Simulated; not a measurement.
The elements of this relaxed trial crystal are hidden behind letters.

```
lattice vectors (Å)
   3.8424    0.0000    0.0000
  -1.9212    3.3276    0.0000
   0.0000    0.0000    5.9570
fractional positions
X 0.3333 0.6667 0.2500
X 0.6667 0.3333 0.7500
Z 0.0000 0.0000 0.0000
Z 0.0000 0.0000 0.5000
```

All numbers below come from DFT PBE, scalar-relativistic, plane waves, PAW. The final run on the 4-atom cell used 420 eV, a Γ-centred 12×12×6 mesh, 0.10 eV smearing and no spin polarisation.

```
Space group                                : P6_3/mmc (No. 194)
Conventional cell                          : a = 3.842 Å, c = 5.957 Å
Volume per atom                            : 19.04 Å³
Density                                    : 6.10 g/cm³
Energy over the elements                   : −0.33 eV/atom
Gap on the 12×12×6 mesh of the 4-atom cell : 0 eV (a metal)
```

Energies are uncorrected and count from the elements' standard states at the same level.

Q: X is a lanthanide and Z is an s-block element of period 1. Which elements are they?

A: X = La, Z = H, so the formula is LaH, here in the anti-nickel arsenide type. Density times volume gives a mean mass of 6.10 × 19.04/1.6605 = 69.9 u per atom, and this set has 70.0 u. Among the elements that the hints allow, only these give it. Around La lie 6 H at 2.67 Å; H has 6 La at 2.67 Å and 2 H at 2.98 Å.

A later test with randomly moved atoms came back to the same energy, though modes that don't fit the test's cell weren't probed. Another cell of the same search, in Fm-3m, lies 95 meV/atom lower, so this cell isn't the stable form at this level.

Run times: 3 of the runs behind this (PBE cell relaxation; inputs of 2 to 4 atoms) needed 12 to 26 s of wall time each, on one thread of Arm Neoverse V1. Launch command: `dft run input.yaml --threads 1 --pin off --max-ram 2560MiB --backend cpu --events-out ev --progress --plain --runs-dir out`. The hosts were shared, so the times are rough. The program was a development build.
